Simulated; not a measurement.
Molecular dynamics on a 2×2×2 supercell (32 atoms) of ZnSnN2 (ordering on zincblende), relaxed with r2SCAN. Forces come from PBEsol: constant energy and volume (NVE), velocities drawn at 200 K, steps of 3 fs. Computed, non-magnetic; the trajectory is short and the cell small, so nothing here is a converged average. The structure comes from a prototype and may be hypothetical.

```yaml
crystal:
  lattice:
    - [6.7640402836, 0.0, 0.0]
    - [0.0, 6.7640402836, 0.0]
    - [0.0, 0.0, 9.3992810397]
  atoms:
    - { symbol: Zn, position: [0.0, 0.0, 0.0] }
    - { symbol: "N", position: [0.0, 0.25, 0.1224217938] }
    - { symbol: Sn, position: [0.25, 0.25, 0.25] }
    - { symbol: "N", position: [0.25, 0.0, 0.3775782062] }
    - { symbol: Zn, position: [0.0, 0.0, 0.5] }
    - { symbol: "N", position: [0.0, 0.25, 0.6224217938] }
    - { symbol: Sn, position: [0.25, 0.25, 0.75] }
    - { symbol: "N", position: [0.25, 0.0, 0.8775782062] }
    - { symbol: Zn, position: [0.0, 0.5, 0.0] }
    - { symbol: "N", position: [0.0, 0.75, 0.1224217938] }
    - { symbol: Sn, position: [0.25, 0.75, 0.25] }
    - { symbol: "N", position: [0.25, 0.5, 0.3775782062] }
    - { symbol: Zn, position: [0.0, 0.5, 0.5] }
    - { symbol: "N", position: [0.0, 0.75, 0.6224217938] }
    - { symbol: Sn, position: [0.25, 0.75, 0.75] }
    - { symbol: "N", position: [0.25, 0.5, 0.8775782062] }
    - { symbol: Zn, position: [0.5, 0.0, 0.0] }
    - { symbol: "N", position: [0.5, 0.25, 0.1224217938] }
    - { symbol: Sn, position: [0.75, 0.25, 0.25] }
    - { symbol: "N", position: [0.75, 0.0, 0.3775782062] }
    - { symbol: Zn, position: [0.5, 0.0, 0.5] }
    - { symbol: "N", position: [0.5, 0.25, 0.6224217938] }
    - { symbol: Sn, position: [0.75, 0.25, 0.75] }
    - { symbol: "N", position: [0.75, 0.0, 0.8775782062] }
    - { symbol: Zn, position: [0.5, 0.5, 0.0] }
    - { symbol: "N", position: [0.5, 0.75, 0.1224217938] }
    - { symbol: Sn, position: [0.75, 0.75, 0.25] }
    - { symbol: "N", position: [0.75, 0.5, 0.3775782062] }
    - { symbol: Zn, position: [0.5, 0.5, 0.5] }
    - { symbol: "N", position: [0.5, 0.75, 0.6224217938] }
    - { symbol: Sn, position: [0.75, 0.75, 0.75] }
    - { symbol: "N", position: [0.75, 0.5, 0.8775782062] }
kpoints:
  mp_grid: { grid: [2, 2, 2] }
hamiltonian:
  xc: pbesol
scf:
  occupations: { method: fermi_dirac, width: 0.02 }
md:
  ensemble: nve
  temperature: 200
  timestep: 3.0
  n_steps: 20
  initial_velocities: maxwell_boltzmann
  seed: 6918
```

Command: `dft run input.yaml --threads 4 --pin off --max-ram 3686MiB --backend cpu --events-out ev --progress --plain --runs-dir out`. It took 3.7 min on 4 threads of Arm Neoverse V1, on a shared host, load about 1.0 per core; peak host memory 2.3 GiB.

```tsv
step	t (fs)	T (K)	free energy F from step 0 (meV/atom)	kinetic energy (meV/atom)	largest force (eV/Å)
0	0	200	0.0	25.0	0.19
1	3	188	1.6	23.5	0.73
2	6	157	5.6	19.6	1.34
3	9	119	10.5	14.8	1.79
4	12	88	14.3	11.1	2.00
5	15	76	15.9	9.5	1.95
6	18	82	15.0	10.3	1.77
7	21	101	12.6	12.6	1.58
8	24	121	10.1	15.1	1.39
9	27	133	8.4	16.7	1.24
10	30	133	8.4	16.7	1.11
11	33	120	10.1	15.1	1.26
12	36	98	12.9	12.3	1.57
13	39	74	16.0	9.3	1.77
14	42	57	18.2	7.2	1.83
15	45	53	18.7	6.7	1.72
16	48	62	17.5	7.8	1.47
17	51	80	15.2	10.1	1.14
18	54	99	12.8	12.4	0.84
19	57	111	11.3	13.8	0.87
20	60	111	11.3	13.8	1.33
```

The temperature starts at 200 K, is lowest at step 15 (53 K, 45 fs) and ends at 111 K. The atoms start on their lattice sites with kinetic energy alone, so much of it first passes into potential energy. The conserved energy stays within 0.34 meV an atom. By the last step the atoms have moved 0.07 Å in the root mean square, the drift of the whole cell taken out, 0.13 Å at most.

Positions (Å) and forces (eV/Å) at step 20:
```
Zn  -0.027   0.068  -0.048     0.096  -0.228   0.293
N    0.031   1.704   1.149    -0.177   0.049   0.084
Sn   1.693   1.641   2.403    -0.142   0.002   0.051
N    1.658  -0.105   3.545     0.437   0.481   0.106
Zn   0.039  -0.063   4.700    -0.284   0.135   0.141
N    0.013   1.672   5.838    -0.325  -0.033  -0.564
Sn   1.705   1.658   6.982    -0.459   0.280   0.968
N    1.728   0.033   8.294    -0.439  -0.036  -0.221
Zn   0.044   3.387  -0.046    -0.167  -0.100   0.216
N   -0.017   5.088   1.115    -0.106  -0.045  -0.153
Sn   1.685   5.004   2.303    -0.199   0.277  -0.096
N    1.694   3.367   3.550     0.083  -0.127   0.388
Zn   0.008   3.373   4.670    -0.006   0.141   0.317
N   -0.033   5.072   5.905     0.305  -0.156  -0.356
Sn   1.655   5.093   7.112     0.275  -0.271  -0.149
N    1.733   3.338   8.217    -0.226   0.131   0.184
Zn   3.345   0.103   0.081     0.313  -0.382  -0.280
N    3.375   1.733   1.226     0.247   0.086  -0.356
Sn   5.103   1.681   2.364    -0.057   0.019   0.123
N    5.093  -0.039   3.574    -0.094   0.626   0.178
Zn   3.386  -0.008   4.687    -0.153  -0.420  -0.086
N    3.317   1.656   5.782     1.213   0.450  -0.285
Sn   5.056   1.693   6.980    -0.191   0.228   0.147
N    5.026   0.063   8.253     0.082  -0.132   0.223
Zn   3.393   3.376  -0.042     0.094   0.083   0.381
N    3.384   5.114   1.145     0.151  -0.276  -0.311
Sn   5.065   5.076   2.372     0.199  -0.291  -0.768
N    5.063   3.386   3.561     0.145  -0.132   0.213
Zn   3.419   3.488   4.742    -0.375  -0.743  -0.373
N    3.349   5.055   5.905     0.183   0.583  -0.054
Sn   5.061   5.113   7.097    -0.402  -0.459   0.156
N    5.088   3.351   8.246    -0.019   0.258  -0.116
```
